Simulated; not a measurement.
All numbers below come from DFT PBE, scalar-relativistic, plane waves, PAW. Cutoff 420 eV, Γ-centred meshes of about 0.25 Å⁻¹ or finer for metals and 0.3 Å⁻¹ for insulators (2π included), Gaussian smearing. No spin polarisation.

Relaxed structures of Sb₇S, with energies over the first row. Coordination counts Sb atoms around S (those within 1.25 times the shortest such distance or 1.15 times the sum of covalent radii, 1.27 where that leaves under three; the shortest distance is added where it exceeds 1.18 times the sum of covalent radii).

```
#  form                                sites  V (Å³/atom)  coordination  ΔE (meV/atom)
1  R-3m                Sb 18h, 18h, 6c; S 6c         30.5           S 3              0
2    Pm  Sb 1a, 1a, 1b, 1b, 1a, 1b, 1b; S 1a         30.2           S 3              2
```

A further structure, relaxed alike:

Space group Pm-3m (No. 221). a = 6.138 Å, b = 6.138 Å, c = 6.138 Å, α = 90.00°, β = 90.00°, γ = 90.00°
```
atom  site  symmetry       x       y       z
  Sb    3d    4/mm.m  0.5000  0.0000  0.0000
  Sb    3c    4/mm.m  0.5000  0.0000  0.5000
  Sb    1b      m-3m  0.5000  0.5000  0.5000
   S    1a      m-3m  0.0000  0.0000  0.0000
```

Question: Where does it fall in the ranking, and at what energy?

Answer: It is the highest, 50 meV/atom above row 1, with space group Pm-3m (No. 221) and 28.9 Å³/atom. Counting Sb atoms around S, this cell has S 6 from 3.1 Å and row 1 has S 3. Row 1 holds Sb–Sb nets (shortest 2.96 Å); in this cell the shortest Sb–Sb distance is 3.07 Å, near bonding range too. Sb on a site of symmetry 4/mmm has 2 S at 3.07 Å and 4 Sb at 3.07 Å; Sb on a second site of symmetry 4/mmm has 6 Sb at 3.07 Å; Sb on a site of symmetry m-3m has 6 Sb at 3.07 Å; S is surrounded by 6 Sb at 3.07 Å.

Even the lowest cell shown lies +0.05 eV/atom against the elements' standard structures at this level. The k mesh leaves some 4 meV/atom of noise in the energy of each metallic cell. These runs have no spin–orbit coupling, which can matter for Sb. Cells relaxed within their symmetry can be saddle points. Some types were kept out of the candidates beforehand, so the set may lack a known form.

Cost: 3 of the runs behind this (PBE cell relaxation; inputs of 8 to 16 atoms) took 2.9 to 31 min of wall time each, on one thread of Intel Xeon at 2.5 GHz (Skylake/Cascade Lake). Launch command: `dft run input.yaml --threads 1 --pin off --max-ram 2560MiB --backend cpu --events-out ev --progress --plain --runs-dir out`. The hosts were shared, and the program was a development build.
